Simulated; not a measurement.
**SiO2: one candidate of a structure search**

Aim: relax a trial structure of SiO2 and see where it ends, then test the end with a random kick.

Method: DFT PBE, scalar-relativistic, plane waves, PAW.

### Step 1. Starting point

It takes space group Cc (No. 9, monoclinic). Conventional cell: a = 8.741 Å, b = 5.149 Å, c = 8.838 Å, α = 90.00°, β = 108.96°, γ = 90.00°. Around Si (site symmetry 1) lie 4 O at 1.62 to 1.63 Å. O (site symmetry 1) has 2 Si at 1.62 Å as nearest neighbours. O (site symmetry 1) has 2 Si at 1.63 Å as nearest neighbours.

Structure file:

```cif
data_structure
_symmetry_space_group_name_H-M 'Cc'
_symmetry_Int_Tables_number 9
_cell_length_a 8.7412
_cell_length_b 5.1489
_cell_length_c 8.8379
_cell_angle_alpha 90.000
_cell_angle_beta 108.957
_cell_angle_gamma 90.000
_cell_volume 376.21
loop_
_atom_site_label
_atom_site_type_symbol
_atom_site_symmetry_multiplicity
_atom_site_Wyckoff_symbol
_atom_site_fract_x
_atom_site_fract_y
_atom_site_fract_z
_atom_site_occupancy
Si1 Si 4 a 0.87501 0.22620 0.37589 1
Si2 Si 4 a 0.99960 0.73111 0.25069 1
O1 O 4 a 0.94186 0.43996 0.27756 1
O2 O 4 a 0.38622 0.55976 0.80216 1
O3 O 4 a 0.98428 0.76400 0.06356 1
O4 O 4 a 0.18698 0.78127 0.35934 1
```

The start is the relaxed end of an invented cell (made as: SiO2 type (Fd-3m) distorted into a subgroup (F-43m, No. 216)), taken up again for a closer look.

### Step 2. The guess as it stands, on a coarse mesh

input.yaml reads:

```yaml
crystal:
  lattice:
    - [4.370616, -2.5744709, 0.0]
    - [4.370616, 2.5744709, 0.0]
    - [-2.8710182, 0.0, 8.3586095]
  atoms:
    - { symbol: Si, position: [0.648802, 0.101212, 0.375886] }
    - { symbol: Si, position: [0.101212, 0.648802, 0.875886] }
    - { symbol: Si, position: [0.268493, 0.730713, 0.250687] }
    - { symbol: Si, position: [0.730713, 0.268493, 0.750687] }
    - { symbol: O, position: [0.501897, 0.381823, 0.27756] }
    - { symbol: O, position: [0.826455, 0.945981, 0.802162] }
    - { symbol: O, position: [0.220279, 0.748281, 0.063561] }
    - { symbol: O, position: [0.748281, 0.220279, 0.563561] }
    - { symbol: O, position: [0.405709, 0.968247, 0.359343] }
    - { symbol: O, position: [0.968247, 0.405709, 0.859343] }
    - { symbol: O, position: [0.945981, 0.826455, 0.302162] }
    - { symbol: O, position: [0.381823, 0.501897, 0.77756] }
basis:
  ecutwfc: 420
kpoints:
  mp_grid: { grid: [4, 4, 2] }
hamiltonian:
  xc: pbe
scf:
  occupations: { method: gaussian, width: 0.1 }
  lower_state_search: "off"
output:
  forces: true
  stress: true
  eigenvalues: true
```

The run is started by

```sh
dft run input.yaml --threads 4 --pin off --max-ram 8192MiB --backend cpu --events-out ev --progress --plain --runs-dir out
```

Log:

```text
Warning: RAYON_NUM_THREADS=4 ignored (pool sized by the plan → 4); use --threads N
Engine: dft, aarch64-unknown-linux-gnu
Pseudopotentials: kind: paw
Pseudopotential: Si, paw, valence charge 4, recommended cutoff 420 eV (normal), Si.paw
Pseudopotential: O, paw, valence charge 6, recommended cutoff 420 eV (normal), O.paw
Functional definition: PBE
  parameter kappa = 0.804
  parameter beta = 0.06672455060314922
  exchange = pbe_x(kappa = kappa, mu = beta*pi^2/3)
  correlation = pbe_c(beta = beta)
Crystal: 12 atoms, lattice volume = 188.103 Å³
Basis set: ecut = 420 eV, 3679 PW (Γ), exchange–correlation on 72×72×120 points (8 copies of the dense FFT grid, shifted against one another)
Bands: 44, of which v1, the nominal top of the filled ones, is band 32 counted from 1 (31 counted from 0)
Symmetry: 2 space group operations
Space group: Cc (ITA 9), of the structure as read, at distance tolerance 5.7e-5 Å
k-points: 14 of 32 (time reversal used)
Non-local potential: Si, projectors of the file, l = 0: 2, l = 1: 2, l = 2: 2
Non-local potential: O, projectors of the file, l = 0: 2, l = 1: 2, l = 2: 1
PAW form: soft (Blöchl's): semilocal exchange-correlation on the pseudo side does not see the compensation charge
PAW one-centre angular grid: Si, 110 points (default); XC on 64 Gauss nodes
PAW one-centre angular grid: O, 110 points (default); XC on 64 Gauss nodes
Initial density: superposition of atomic densities (neutral atoms: chi_scale 0, normalization atom), corrected by the library's trained network
Initial wavefunctions: pseudopotential atomic-orbital guess
Functional: x = pbe(κ = 0.804, μ = 0.2195149727645171), c = pbe(β = 0.06672455060314922)
SCF iter   1: F=—  HF=-7096.399326 eV  |F-HF|=—  |Δ(HF+E_count)|=         —  Δρ=9.63e-4  dr2=7.30e-4  ethr=1.77e-3  ⟨swp⟩=7.3  Hψ=3330  notcnv=0  defer=10
preconditioner: auto → Resta (q_TF=auto, 2.280 Å⁻¹)  ε∞=2.7  [insulator: Δε(μ)=5.546 eV  Ē_g=16.414 eV  σ=0.100 eV  W_gap=1.00  n_scr=36 (ndim 8)  ℏωp=21.7 eV  f_vac=0.271  D(μ)=0.00/eV (n_scr^D=0)  ε∞_Penn≈2.7]
SCF iter   2: F=—  HF=-7096.402200 eV  |F-HF|=—  |Δ(HF+E_count)|=   2.87e-3  Δρ=4.90e-4  dr2=1.45e-4  ethr=1.14e-6  ⟨swp⟩=2.3  Hψ=1178  notcnv=0  defer=12
SCF iter   3: F=—  HF=-7096.402883 eV  |F-HF|=—  |Δ(HF+E_count)|=   6.83e-4  Δρ=2.24e-4  dr2=3.41e-5  ethr=2.27e-7  ⟨swp⟩=2.0  Hψ=887  notcnv=0
automatic band count: iteration 3 solves 41 bands in place of 44: the levels show a gap, and the empty bands left out lie too high to hold charge; the band table lists the bands solved (type scf.n_extra_bands for more)
SCF iter   4: F=—  HF=-7096.403087 eV  |F-HF|=—  |Δ(HF+E_count)|=   2.04e-4  Δρ=2.97e-5  dr2=1.04e-6  ethr=5.33e-8  ⟨swp⟩=2.0  Hψ=991  notcnv=0
SCF iter   5: F=—  HF=-7096.403089 eV  |F-HF|=—  |Δ(HF+E_count)|=   1.53e-6  Δρ=9.71e-6  dr2=1.33e-7  ethr=1.63e-9  ⟨swp⟩=2.1  Hψ=869  notcnv=0
SCF iter   6: F=-7096.403089 eV  HF=-7096.403089 eV  |F-HF|=3.11e-8  |Δ(HF+E_count)|=   2.90e-7  Δρ=5.53e-6  dr2=4.17e-8  ethr=1.56e-10  ⟨swp⟩=9.6  Hψ=2655  notcnv=0
SCF 1 converged in 6 iterations: F = -7096.403089 eV  dr2 = 4.17e-8
SCF converged after 6 iterations
Free energy (F): -7096.403089 eV
Harris-Foulkes:  -7096.403089 eV  (|F-HF|=3.11e-8)
Internal energy: -7096.403089 eV  (E = F + TS)
E sigma→0 (E₀):  -7096.403089 eV
Fermi energy:    3.413603 eV
--- Per-component energies (eV) ---
  E_band       = -396.721118
  E_kinetic    = 1605.404753
  E_local      = -4806.000400  (includes V_loc(G=0)·N_el)
  E_nonlocal   = 479.314856
  E_hartree    = 1788.312724
  E_xc         = -815.397672
  E_vxc        = -946.189798  (∫ρ·V_xc dr)
  E_paw        = -3324.529377  (= ΣΔE_a)
  E_vpaw       = -305.894631  (= ΣTr[D̂ρ^β])
  E_aug_tail   = 0.020769  (compensation charges beyond the density's cutoff)
  E_ewald      = -2023.528743
  E_smearing   = -0.000000  (= −TS)
  E_closure    = -0.000000  (closes the sum)
  Σ components = -7096.403089   (vs F -7096.403089, Δ=0.00e0)
--- Forces (eV/Å), atoms counted from 1 ---
  atom   1  Si     0.00046496     0.00251250     0.00078922
  atom   2  Si     0.00046496    -0.00251250     0.00078922
  atom   3  Si    -0.00045505     0.00165638     0.00057376
  atom   4  Si    -0.00045505    -0.00165638     0.00057376
  atom   5  O      0.00087793    -0.00110667    -0.00593514
  atom   6  O     -0.00188518     0.00166888     0.00457286
  atom   7  O      0.00122576    -0.00022862    -0.00026386
  atom   8  O      0.00122576     0.00022862    -0.00026386
  atom   9  O     -0.00022594    -0.00108045     0.00025924
  atom  10  O     -0.00022594     0.00108045     0.00025924
  atom  11  O     -0.00188518    -0.00166888     0.00457286
  atom  12  O      0.00087793     0.00110667    -0.00593514
  max |Σ_I F_I| component: 7.83e-6 eV/Å
--- Stress (GPa, compression-positive) ---
       -0.010464       0.000000      -0.001359
        0.000000      -0.021821       0.000000
       -0.001350       0.000000      -0.014810
  P = ⅓ Tr σ = -0.0157 GPa (-0.157 kbar)
--- Band table (eV; the first three rows and the last of 14) ---
  k-point 0: bands = ["-18.6154", "-18.1982", "-17.2417", "-16.6339", "-16.6278", "-16.6179", "-16.5816", "-16.5629", "-8.7962", "-7.7545", "-5.5895", "-5.0223", "-4.9702", "-4.9486", "-4.6290", "-4.6150", "-2.2874", "-1.9532", "-1.8319", "-1.5661", "-1.5344", "-1.1524", "-1.1301", "-1.1076", "-1.0991", "-1.0624", "-0.2790", "-0.2642", "-0.0013", "0.2618", "0.4911", "0.5949", "6.1909", "8.3571", "9.2566", "9.5114", "9.6742", "10.3639", "10.5277", "10.6671", "10.7537"]
  k-point 1: bands = ["-18.4470", "-18.4470", "-16.8863", "-16.8863", "-16.6286", "-16.6286", "-16.5814", "-16.5814", "-8.3368", "-8.3368", "-5.2231", "-5.2231", "-4.9004", "-4.9004", "-4.7077", "-4.7077", "-1.9448", "-1.9448", "-1.7229", "-1.7229", "-1.5591", "-1.5591", "-1.1277", "-1.1277", "-1.0953", "-1.0953", "-0.1305", "-0.1305", "0.2024", "0.2024", "0.4027", "0.4027", "7.0327", "7.0327", "9.6146", "9.6146", "10.0088", "10.0088", "10.7023", "10.7023", "11.1408"]
  k-point 2: bands = ["-18.4540", "-18.0513", "-17.4092", "-16.8619", "-16.6399", "-16.6350", "-16.6169", "-16.5839", "-8.3590", "-7.3812", "-6.0330", "-5.2357", "-4.8706", "-4.7896", "-4.5665", "-4.4509", "-2.3285", "-1.9768", "-1.7990", "-1.6908", "-1.6122", "-1.5636", "-1.2121", "-1.1498", "-1.0181", "-0.7515", "-0.5727", "-0.3649", "-0.0182", "0.1414", "0.3070", "0.4707", "6.9868", "8.8711", "9.5303", "9.6893", "9.9230", "10.1077", "10.4127", "10.5506", "10.9210"]
  k-point 13: bands = ["-18.0640", "-18.0640", "-17.3921", "-17.3921", "-16.6373", "-16.6373", "-16.6110", "-16.6110", "-7.5168", "-7.5168", "-5.9974", "-5.9974", "-4.5494", "-4.5494", "-4.4488", "-4.4488", "-2.2986", "-2.2986", "-1.9983", "-1.9983", "-1.6200", "-1.6200", "-1.1109", "-1.1109", "-0.8818", "-0.8818", "-0.2955", "-0.2955", "-0.1710", "-0.1710", "0.3361", "0.3361", "8.6680", "8.6680", "9.7808", "9.7808", "9.9086", "9.9086", "10.3776", "10.3776", "10.8637"]
```

Wall time 2.6 s (4 threads of Arm Neoverse V1, shared host); peak memory 0.47 GiB.

From the probe: pressure 0.0 GPa, largest force 0.01 eV/Å, gap on this mesh 5.55 eV. The relaxation goes to the converged mesh at once.

### Step 3. Final relaxation

input.yaml: that of step 2 with these lines changed.

```diff
@@ -21,3 +21,3 @@
 kpoints:
-  mp_grid: { grid: [4, 4, 2] }
+  mp_grid: { grid: [6, 6, 4] }
 hamiltonian:
@@ -25,4 +25,3 @@
 scf:
-  occupations: { method: gaussian, width: 0.1 }
-  lower_state_search: "off"
+  occupations: { method: gaussian, width: 0.02 }
 output:
@@ -31 +30,10 @@
   eigenvalues: true
+  write_density: true
+  write_potential: true
+  elf: true
+  volumetric_format: npy
+relax:
+  adjacent_minimum: "off"
+  f_tol: 0.01
+  max_steps: 80
+  cell: { stress_tol: 0.05 }
```

The run is started by

```sh
dft run input.yaml --threads 4 --pin off --max-ram 8192MiB --backend cpu --events-out ev --progress --plain --runs-dir out
```

Log, shortened:

```text
Warning: RAYON_NUM_THREADS=4 ignored (pool sized by the plan → 4); use --threads N
[...]
[... 4 set-up lines as earlier in the session ...]
[...]
Crystal: 12 atoms, lattice volume = 188.103 Å³
Basis set: ecut = 420 eV, 3679 PW (Γ), exchange–correlation on 72×72×120 points (8 copies of the dense FFT grid, shifted against one another)
Bands: 44, of which v1, the nominal top of the filled ones, is band 32 counted from 1 (31 counted from 0)
[... 2 set-up lines as earlier in the session ...]
k-points: 47 of 144 (time reversal used)
[...]
  cell:  # Å, volume = 188.1025 Å³
    - [4.370616, -2.5744709, 0.0]
    - [4.370616, 2.5744709, 0.0]
    - [-2.8710182, 0.0, 8.3586095]
  atoms:
    - { symbol: Si, position: [0.648802, 0.101212, 0.375886] }
    - { symbol: Si, position: [0.10121200000000002, 0.6488020000000001, 0.875886] }
    - { symbol: Si, position: [0.268493, 0.730713, 0.250687] }
    - { symbol: Si, position: [0.730713, 0.268493, 0.750687] }
    - { symbol: O, position: [0.501897, 0.38182299999999997, 0.27756] }
    - { symbol: O, position: [0.826455, 0.9459810000000001, 0.802162] }
    - { symbol: O, position: [0.22027899999999997, 0.748281, 0.063561] }
    - { symbol: O, position: [0.7482810000000001, 0.22027899999999997, 0.563561] }
    - { symbol: O, position: [0.40570899999999993, 0.9682469999999999, 0.359343] }
    - { symbol: O, position: [0.9682470000000001, 0.40570900000000004, 0.8593429999999999] }
    - { symbol: O, position: [0.9459810000000001, 0.826455, 0.302162] }
    - { symbol: O, position: [0.381823, 0.501897, 0.77756] }
```

Run time: 22 s. Hardware: 4 threads of Arm Neoverse V1, shared host; peak memory 0.65 GiB.

Relaxation path:

```
step  E - E(step 1) (eV/cell)  largest force component (eV/Å)  pressure (GPa)  volume (Å³)
   1                   0.0000                          0.0059           -0.02       188.10
   2                   0.0000                          0.0059           -0.02       188.10
```

Step 1 is the start. Step 2 repeats the geometry before it on a plane-wave basis chosen anew for that cell, so its energy need not be comparable with the rows above.

Lengths and angles in the start's conventional setting:

|  | before | after | change |
| --- | --- | --- | --- |
| a (Å) | 8.741 | 8.741 | 0.0 % |
| b (Å) | 5.149 | 5.149 | 0.0 % |
| c (Å) | 8.838 | 8.838 | 0.0 % |
| volume (Å³/atom) | 15.68 | 15.68 | 0.0 % |
| shortest distance (Å) | 1.624 | 1.624 | 0.0 % |
| space group (0.01 Å) | Cc | Cc | same |

The run keeps the 2 symmetry operations of the start, so it could not have lowered the symmetry.

The maps below are laid out on this run's own conventional cell (a, b, c = 8.741, 5.149, 8.838 Å).

Density in a lattice plane of the grid's cell (edges 8.74 and 8.84 Å, at 0.236 of the third edge), which holds Si and O.

Ten even steps from ' ' (0.00 e/Å³) to '@' (6.66 e/Å³):
```
          ....      ....                        
      ..++##--..                                
    ..==@@@@--..                                
    ..--==::..                                  
                                                
                                                
::..                                          ..
%%==..                                      ..++
@@--                                        --@@
::                                          ::==
                                  ..        ....
                              ..==**--..        
                            ..--%%##--..        
                            ..::--::..          
                                                
                                                
                      ..::..                    
                    ..++##==                    
                    --%%@@--                    
                    ::--::                      
```
Columns run along the first of these edges and rows up along the second, over one cell in 24 and 20 even steps from the bottom left corner. Atoms in the plane (fractional): Si at (0.88, 0.38), Si at (0.50, 0.25), O at (0.48, 0.06), O at (0.98, 0.56), O at (0.19, 0.86).

ELF in the same plane.

Ten even steps from '0' (0.00) to '9' (0.85):
```
001699852477520000000111
115998992111210000013443
228945981136531000035665
129999841477642000256775
215776312566641000245651
332111002455410000122211
996200001222100000000269
699510000000000000001598
599510000000000000002795
985200000000000245312799
520000000000001699852477
100000001221115998982211
320000013333128967981113
321000023442028999841244
320000123321415776311234
200000011111332110001122
000000000269996200000010
000000001598799510000000
000000002796698510000000
000256312799985100000000
```
Columns run along the first of these edges and rows up along the second, over one cell in 24 and 20 even steps from the bottom left corner. Atoms in the plane (fractional): Si at (0.88, 0.38), Si at (0.50, 0.25), O at (0.48, 0.06), O at (0.98, 0.56), O at (0.19, 0.86).

Both are smooth fields of the valence electrons: close to the nuclei they are not physical.

Outside the cores ELF peaks at 0.86 in the shell around O, 0.6 Å from O; 0.86 beside O, off the lines to its neighbours, 0.6 Å from O; 0.85 on the O–Si line, 0.7 Å from O.

### Step 4. Reference for the kick test

input.yaml reads:

```yaml
crystal:
  lattice:
    - [-4.370616, 2.5744709, 0.0]
    - [-4.370616, -2.5744709, 0.0]
    - [-2.8710182, 0.0, 8.3586095]
  atoms:
    - { symbol: Si, position: [0.351198, 0.898788, 0.375886] }
    - { symbol: Si, position: [0.898788, 0.351198, 0.875886] }
    - { symbol: Si, position: [0.731507, 0.269287, 0.250687] }
    - { symbol: Si, position: [0.269287, 0.731507, 0.750687] }
    - { symbol: O, position: [0.498103, 0.618177, 0.27756] }
    - { symbol: O, position: [0.173545, 0.054019, 0.802162] }
    - { symbol: O, position: [0.779721, 0.251719, 0.063561] }
    - { symbol: O, position: [0.251719, 0.779721, 0.563561] }
    - { symbol: O, position: [0.594291, 0.031753, 0.359343] }
    - { symbol: O, position: [0.031753, 0.594291, 0.859343] }
    - { symbol: O, position: [0.054019, 0.173545, 0.302162] }
    - { symbol: O, position: [0.618177, 0.498103, 0.77756] }
basis:
  ecutwfc: 420
kpoints:
  mp_grid: { grid: [4, 4, 2] }
hamiltonian:
  xc: pbe
scf:
  occupations: { method: gaussian, width: 0.1 }
  lower_state_search: "off"
output:
  forces: true
  stress: true
  eigenvalues: true
```

The run is started by

```sh
dft run input.yaml --threads 4 --pin off --max-ram 8192MiB --backend cpu --events-out ev --progress --plain --runs-dir out
```

Log, shortened:

```text
Warning: RAYON_NUM_THREADS=4 ignored (pool sized by the plan → 4); use --threads N
[...]
[... 4 set-up lines as earlier in the session ...]
[...]
Crystal: 12 atoms, lattice volume = 188.103 Å³
Basis set: ecut = 420 eV, 3679 PW (Γ), exchange–correlation on 72×72×120 points (8 copies of the dense FFT grid, shifted against one another)
Bands: 44, of which v1, the nominal top of the filled ones, is band 32 counted from 1 (31 counted from 0)
[... 2 set-up lines as earlier in the session ...]
k-points: 14 of 32 (time reversal used)
[...]
SCF iter   6: F=-7096.403089 eV  HF=-7096.403089 eV  |F-HF|=3.39e-8  |Δ(HF+E_count)|=   3.02e-7  Δρ=5.76e-6  dr2=4.51e-8  ethr=1.56e-10  ⟨swp⟩=9.6  Hψ=2699  notcnv=0
[...]
SCF converged after 6 iterations
Free energy (F): -7096.403089 eV
[...]
E sigma→0 (E₀):  -7096.403089 eV
Fermi energy:    3.413603 eV
[...]
--- Forces (eV/Å), atoms counted from 1 ---
  atom   1  Si     0.00046519     0.00251117     0.00080090
  atom   2  Si     0.00046519    -0.00251117     0.00080090
  atom   3  Si    -0.00044806     0.00166233     0.00056617
  atom   4  Si    -0.00044806    -0.00166233     0.00056617
  atom   5  O      0.00088089    -0.00111018    -0.00593973
  atom   6  O     -0.00188734     0.00166909     0.00457259
  atom   7  O      0.00121769    -0.00022898    -0.00026353
  atom   8  O      0.00121769     0.00022898    -0.00026353
[...]
--- Stress (GPa, compression-positive) ---
       -0.010452       0.000000      -0.001373
        0.000000      -0.021763       0.000000
       -0.001364       0.000000      -0.014879
  P = ⅓ Tr σ = -0.0157 GPa (-0.157 kbar)
--- Band table (eV; the first three rows and the last of 14) ---
[...]
```

It took 2.6 s on 4 threads of Arm Neoverse V1, shared host; peak memory 0.47 GiB.

The cell holds 12 atoms.

[end of part 1 of 2]
